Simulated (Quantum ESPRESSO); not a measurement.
# LiF (Griceite): modes at Γ and the response to a field, part 2 of 5

Aim: the zone-centre modes of LiF (Griceite).

Quantum ESPRESSO 7.5; DFT PBE, scalar-relativistic, plane waves, GBRV ultrasoft pseudopotentials.

So far. Step 2 (A first look): A gap of 9.1 eV opens on this mesh, so the crystal is taken as an insulator; the start stands at 2.2 GPa. Step 4 (Self-consistent run for the response): The cell stands at -0.011 GPa, close enough for phonons.

**5. Zone-centre response**

At q = 0 one unit cell holds all displacements; symmetry groups them into irreducible representations that are solved one by one. The response to a field gives ε∞ and the Born charges, which polar modes need.

Contents of ph.in:

```
phonons
&INPUTPH
  prefix = 'x'
  outdir = './tmp'
  fildyn = 'g.dyn'
  tr2_ph = 1.0d-18
  epsil  = .true.
/
0.000000000000 0.000000000000 0.000000000000
```

On the command line:

```bash
> OMP_NUM_THREADS=1 mpirun -n 4 ph.x -nk 4 -in ph.in > ph.out
```

Log:

```text
[banners, grids, parts of the stress and lines that vanish by symmetry left out]
[banner, memory and clock lines left out]
Program PHONON v.7.5

     ./tmp/x.save/

     IMPORTANT: XC functional enforced from input :
     Exchange-correlation= PBE
                           (   1   4   3   4   0   0   0)
     Any further DFT definition will be discarded
     Please, verify this is what you really want

     G-vector sticks info

     Reading collected, re-writing distributed wavefunctions in ./tmp/

     Number and degeneracy of irreps per q-point
       N         xq(1)         xq(2)         xq(3)   N irreps
       1   0.000000000   0.000000000   0.000000000       2
        3   3

     Calculation of q =    0.0000000   0.0000000   0.0000000

     phonons

     bravais-lattice index     =            0
     lattice parameter (alat)  =       5.4332  a.u.
     unit-cell volume          =     113.4110 (a.u.)^3
     number of atoms/cell      =            2
     number of atomic types    =            2
     kinetic-energy cut-off    =      55.0000  Ry
     charge density cut-off    =     440.0000  Ry
     convergence threshold     =      1.0E-18
     beta                      =       0.7000
     number of iterations used =            4
     Exchange-correlation= PBE
                           (   1   4   3   4   0   0   0)

     celldm(1)=    5.43321  celldm(2)=    0.00000  celldm(3)=    0.00000
     celldm(4)=    0.00000  celldm(5)=    0.00000  celldm(6)=    0.00000

     crystal axes: (cart. coord. in units of alat)
               a(1) = ( -0.7071  0.0000  0.7071 )
               a(2) = (  0.0000  0.7071  0.7071 )
               a(3) = ( -0.7071  0.7071  0.0000 )

     reciprocal axes: (cart. coord. in units 2 pi/alat)
               b(1) = ( -0.7071 -0.7071  0.7071 )
               b(2) = (  0.7071  0.7071  0.7071 )
               b(3) = ( -0.7071  0.7071 -0.7071 )

     Atoms inside the unit cell:

     Cartesian axes

     site n.  atom      mass           positions (alat units)
        1  Li      6.9400   tau(    1) = (    0.00000    0.00000    0.00000  )
        2  F      18.9984   tau(    2) = (   -0.70711    0.70711    0.70711  )

     Computing dynamical matrix for
                    q = (   0.0000000   0.0000000   0.0000000 )

     49 Sym.Ops. (with q -> -q+G )

     G cutoff =  329.0080  (  17573 G-vectors)     FFT grid: ( 40, 40, 40)
     G cutoff =  164.5040  (   6231 G-vectors)  smooth grid: ( 25, 25, 25)
     number of k points=    72
                       cart. coord. in units 2pi/alat
        k(    1) = (   0.0000000   0.0000000   0.0000000), wk =   0.0011574
        k(    2) = (  -0.0589256   0.0589256  -0.0589256), wk =   0.0092593
        k(    3) = (  -0.1178511   0.1178511  -0.1178511), wk =   0.0092593
        [... further k-points left out ...]

     PseudoPot. # 1 for Li read from file:
     ./pseudo/Li.upf
     Pseudo is Ultrasoft, Zval =  3.0
     Using radial grid of  751 points,  5 beta functions with:
                l(1) =   0
                l(2) =   0
                l(3) =   0
                l(4) =   1
                l(5) =   1
     Q(r) pseudized with 10 coefficients,  rinner =    1.150   1.150   1.150

     PseudoPot. # 2 for F  read from file:
     ./pseudo/F.upf
     Pseudo is Ultrasoft, Zval =  7.0
     Using radial grid of  799 points,  4 beta functions with:
                l(1) =   0
                l(2) =   0
                l(3) =   1
                l(4) =   1
     Q(r) pseudized with  8 coefficients,  rinner =    0.950   0.950   0.950

     Mode symmetry, O_h (m-3m)  point group:

     Electric field:
     Dielectric constant
     Born effective charges as d Force / d E

     Atomic displacements:
     There are    2 irreducible representations

     Representation     1      3 modes -  To be done

     Representation     2      3 modes -  To be done

     Alpha used in Ewald sum =   2.8000

     Electric Fields Calculation

      iter #   1   av.it.:   5.9
      thresh= 1.000E-02 alpha_mix =  0.700 |ddv_scf|^2 =  1.879E-08

      iter #   2   av.it.:  10.4
      thresh= 1.371E-05 alpha_mix =  0.700 |ddv_scf|^2 =  1.759E-09

      iter #   3   av.it.:   9.5
      thresh= 4.194E-06 alpha_mix =  0.700 |ddv_scf|^2 =  1.325E-11

      iter #   4   av.it.:  10.2
      thresh= 3.640E-07 alpha_mix =  0.700 |ddv_scf|^2 =  6.429E-14

      iter #   5   av.it.:  10.9
      thresh= 2.536E-08 alpha_mix =  0.700 |ddv_scf|^2 =  1.695E-16

      iter #   6   av.it.:  10.5
      thresh= 1.302E-09 alpha_mix =  0.700 |ddv_scf|^2 =  4.147E-18

      iter #   7   av.it.:  10.7
      thresh= 2.037E-10 alpha_mix =  0.700 |ddv_scf|^2 =  6.587E-20

     End of electric fields calculation

          Dielectric constant in cartesian axis

          (       2.041608668      -0.000000000      -0.000000000 )
          (      -0.000000000       2.041608668      -0.000000000 )
          (      -0.000000000      -0.000000000       2.041608668 )

          Effective charges (d Force / dE) in cartesian axis without acoustic sum rule applied (asr)

           atom    1  Li    Mean Z*:        1.05241
      Ex  (        1.05241        0.00000       -0.00000 )
      Ey  (        0.00000        1.05241        0.00000 )
      Ez  (        0.00000        0.00000        1.05241 )
           atom    2  F     Mean Z*:       -1.05134
      Ex  (       -1.05134        0.00000       -0.00000 )
      Ey  (        0.00000       -1.05134       -0.00000 )
      Ez  (        0.00000        0.00000       -1.05134 )

          Effective charges Sum: Mean:        0.00107
              0.00107        0.00000        0.00000
              0.00000        0.00107        0.00000
             -0.00000       -0.00000        0.00107

          Effective charges (d Force / dE) in cartesian axis with asr applied:
           atom    1  Li    Mean Z*:        1.05188
      E*x (        1.05188       -0.00000        0.00000 )
      E*y (       -0.00000        1.05188        0.00000 )
      E*z (       -0.00000       -0.00000        1.05188 )
           atom    2  F     Mean Z*:       -1.05188
      E*x (       -1.05188        0.00000       -0.00000 )
      E*y (        0.00000       -1.05188       -0.00000 )
      E*z (        0.00000        0.00000       -1.05188 )

     Representation #   1 modes #   1   2   3

     Self-consistent Calculation

      iter #   1   av.it.:   7.0
      thresh= 1.000E-02 alpha_mix =  0.700 |ddv_scf|^2 =  1.282E-06

      iter #   2   av.it.:  11.4
      thresh= 1.132E-04 alpha_mix =  0.700 |ddv_scf|^2 =  3.711E-09

      iter #   3   av.it.:  11.3
      thresh= 6.092E-06 alpha_mix =  0.700 |ddv_scf|^2 =  1.075E-10

      iter #   4   av.it.:   9.9
      thresh= 1.037E-06 alpha_mix =  0.700 |ddv_scf|^2 =  7.743E-14

      iter #   5   av.it.:  11.3
      thresh= 2.783E-08 alpha_mix =  0.700 |ddv_scf|^2 =  8.783E-16

      iter #   6   av.it.:  10.9
      thresh= 2.964E-09 alpha_mix =  0.700 |ddv_scf|^2 =  1.678E-17

      iter #   7   av.it.:  11.3
      thresh= 4.096E-10 alpha_mix =  0.700 |ddv_scf|^2 =  6.989E-20

     End of self-consistent calculation

     Convergence has been achieved

     Representation #   2 modes #   4   5   6

     Self-consistent Calculation

      iter #   1   av.it.:   5.6
      thresh= 1.000E-02 alpha_mix =  0.700 |ddv_scf|^2 =  1.226E-07

      iter #   2   av.it.:  10.7
      thresh= 3.502E-05 alpha_mix =  0.700 |ddv_scf|^2 =  6.476E-09

      iter #   3   av.it.:  11.0
      thresh= 8.047E-06 alpha_mix =  0.700 |ddv_scf|^2 =  3.840E-11

      iter #   4   av.it.:  10.6
      thresh= 6.197E-07 alpha_mix =  0.700 |ddv_scf|^2 =  1.029E-12

      iter #   5   av.it.:  10.6
      thresh= 1.015E-07 alpha_mix =  0.700 |ddv_scf|^2 =  7.888E-15

      iter #   6   av.it.:  10.8
      thresh= 8.882E-09 alpha_mix =  0.700 |ddv_scf|^2 =  3.270E-17

      iter #   7   av.it.:  10.3
      thresh= 5.718E-10 alpha_mix =  0.700 |ddv_scf|^2 =  1.758E-18

      iter #   8   av.it.:  11.1
      thresh= 1.326E-10 alpha_mix =  0.700 |ddv_scf|^2 =  1.143E-20

     End of self-consistent calculation

     Convergence has been achieved

     Number of q in the star =    1
     List of q in the star:
          1   0.000000000   0.000000000   0.000000000

          Dielectric constant in cartesian axis

          (       2.041608668      -0.000000000      -0.000000000 )
          (      -0.000000000       2.041608668      -0.000000000 )
          (      -0.000000000      -0.000000000       2.041608668 )

          Effective charges (d Force / dE) in cartesian axis without acoustic sum rule applied (asr)

           atom    1  Li    Mean Z*:        1.05241
      Ex  (        1.05241        0.00000       -0.00000 )
      Ey  (        0.00000        1.05241        0.00000 )
      Ez  (        0.00000        0.00000        1.05241 )
           atom    2  F     Mean Z*:       -1.05134
      Ex  (       -1.05134        0.00000       -0.00000 )
      Ey  (        0.00000       -1.05134       -0.00000 )
      Ez  (        0.00000        0.00000       -1.05134 )

          Effective charges Sum: Mean:        0.00107
              0.00107        0.00000        0.00000
              0.00000        0.00107        0.00000
             -0.00000       -0.00000        0.00107

          Effective charges (d Force / dE) in cartesian axis with asr applied:
           atom    1  Li    Mean Z*:        1.05188
      E*x (        1.05188       -0.00000        0.00000 )
      E*y (       -0.00000        1.05188        0.00000 )
      E*z (       -0.00000       -0.00000        1.05188 )
           atom    2  F     Mean Z*:       -1.05188
      E*x (       -1.05188        0.00000       -0.00000 )
      E*y (        0.00000       -1.05188       -0.00000 )
      E*z (        0.00000        0.00000       -1.05188 )

     Diagonalizing the dynamical matrix

     q = (    0.000000000   0.000000000   0.000000000 )

 **************************************************************************
     freq (    1) =       0.083923 [THz] =       2.799376 [cm-1]
     freq (    2) =       0.083923 [THz] =       2.799376 [cm-1]
     freq (    3) =       0.083923 [THz] =       2.799376 [cm-1]
     freq (    4) =       8.076437 [THz] =     269.400940 [cm-1]
     freq (    5) =       8.076437 [THz] =     269.400940 [cm-1]
     freq (    6) =       8.076437 [THz] =     269.400940 [cm-1]
 **************************************************************************

     Mode symmetry, O_h (m-3m)  point group:

     freq (   1-   3) =          2.8  [cm-1]   --> T_1u G_15  G_4- I
     freq (   4-   6) =        269.4  [cm-1]   --> T_1u G_15  G_4- I
```

Wall time 23 s (4 MPI ranks of Arm Neoverse V2, shared host).

Read from the output:

| Property | Result |
| --- | --- |
| miss of the charge sum rule | 0.001070 e |
| largest acoustic frequency at the zone centre before the sum rule | 2.8 cm⁻¹ |
| highest optical zone-centre mode (no LO-TO term) | 269.4 cm⁻¹ |
| lowest optical zone-centre mode | 269.4 cm⁻¹ |
| mean high-frequency dielectric constant | 2.042 |
| largest Born charge in size (third of the trace) | 1.052 e |

Born charge (rows field, columns displacement), before the sum rule (e), principal values of the symmetric part by kind of site:

```
atom  atoms with these values    low  middle   high   mean
 Li1                        1   1.05    1.05   1.05   1.05
  F2                        1  -1.05   -1.05  -1.05  -1.05
```

In full for F2:

```
-1.05  0.00  0.00
 0.00 -1.05  0.00
 0.00  0.00 -1.05
```

High-frequency dielectric tensor:

```
2.04 0.00 0.00
0.00 2.04 0.00
0.00 0.00 2.04
```

The acoustic modes at Γ come out as far as 2.8 cm⁻¹ from zero, where they should vanish, a small numerical error; the Born charges miss their sum rule by 0.0011 e, which is good.

**6. Zone-centre analysis**

A rigid shift of the crystal must cost nothing, but grids and finite bases break this; the acoustic sum rule is imposed before the matrix is diagonalised again. With Born charges the intensities follow, and the static dielectric tensor.

Contents of dynmat.in:

```
&INPUT
  fildyn = 'g.dyn'
  asr    = 'simple'
  fileig = 'dynmat.eig'
  lperm  = .true.
/
```

On the command line:

```bash
> dynmat.x -in dynmat.in > dynmat.out
```

Log:

```text
[banner, memory and clock lines left out]
Program DYNMAT v.7.5

     Reading Dynamical Matrix from file g.dyn
     ...Force constants read
     ...epsilon and Z* read
     A direction for q was not specified:TO-LO splitting will be absent

     Polarizability (A^3 units)
     multiply by 0.742279 for Clausius-Mossotti correction
         1.393007   -0.000000   -0.000000
        -0.000000    1.393007   -0.000000
        -0.000000   -0.000000    1.393007

     IR activities are in (D/A)^2/amu units

# mode   [cm-1]    [THz]      IR
    1     -0.00   -0.0000    0.0000
    2     -0.00   -0.0000    0.0000
    3      0.00    0.0000    0.0000
    4    269.37    8.0756    5.0219
    5    269.37    8.0756    5.0219
    6    269.37    8.0756    5.0219

Electronic dielectric permittivity tensor (relative, adimensional)
         2.041609   -0.000000   -0.000000
        -0.000000    2.041609   -0.000000
        -0.000000   -0.000000    2.041609

 ... with zone-center polar mode contributions
        10.824678    0.000000    0.000000
         0.000000   10.824678    0.000000
         0.000000    0.000000   10.824678
```

Run time: 0.45 s. Hardware: 1 thread.

Numbers from this step:

* mean static dielectric constant: 10.82

Unit eigenvectors of the mass-weighted matrix after the sum rule; no LO-TO term. The modes at Γ (shares of kinetic energy by element, %):

```
mode  frequency (cm⁻¹)  symmetry  Li %  F %
   1               0.0  acoustic    27   73
   2               0.0  acoustic    27   73
   3               0.0  acoustic    27   73
   4             269.4       T1u    73   27
   5             269.4       T1u    73   27
   6             269.4       T1u    73   27
```

Displacements in mode 5 (269.4 cm⁻¹), the largest set to 1:
```
Li1  0.00  0.00  1.00
F2   0.00  0.00 -0.37
```

Degenerate modes summed, no LO-TO term. Infrared lines, with heights relative to the strongest:

```
position (cm⁻¹)  lines merged  label  IR intensity, relative
            269             3    T1u                     100
```

Static dielectric tensor (ions relaxed, fixed cell):

```
10.82  0.00  0.00
 0.00 10.82  0.00
 0.00  0.00 10.82
```

The rule moves no optical mode by more than 0.1 cm⁻¹.

(Continued in part 3 of 5.)

[Host names and launcher messages were left out of these logs when they were recorded.]

[Logs are printed without paths, hosts, clocks, repeated set-up lines and the standing remarks that a program may print on its own settings, such as how far it seeks lower states.]

[Hosts, paths, dates, database ids (printed as entryN), source tags and the programs' standing remarks are cut or masked in the printed files.]
